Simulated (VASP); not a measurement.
Runs of VASP 6.6.1 on YCu. The structure is cubic, space group Fm-3m (No. 225). Conventional cell: a = 5.756 Å, b = 5.756 Å, c = 5.756 Å, α = 90.00°, β = 90.00°, γ = 90.00°. Around Y (site symmetry m-3m) lie 6 Cu at 2.88 Å. Cu (site symmetry m-3m) is surrounded by 6 Y at 2.88 Å. The cell was built by a generator and needn't be a form met in nature.

```csv
task,spin,cell,cutoff (eV),pressure (GPa),relaxed volume (Å³/atom)
relaxation of cell and atoms,"SOC, no magnetisation",relaxed,600,0.0,23.82
relaxation of cell and atoms,off,relaxed,600,0.0,23.85
band structure,off,as given,520,(a),-
band structure,"SOC, no magnetisation",as given,520,0.0,-
```

Alike in all rows: level PBE; potentials or basis VASP PAW PBE potentials, release 64 (Y_sv, Cu); k mesh 6 × 6 × 6; smearing fermi-dirac 0.05 eV.

**Question.** Fill in the values left out.

**Answer.** (a) 0.1.

Run times: 4 timed runs behind this (inputs of 2 atoms) needed 47 s to 8.7 min of wall time each, on one MPI rank of Intel Xeon Platinum 8488C (Sapphire Rapids). The hosts were shared, so the times are rough.
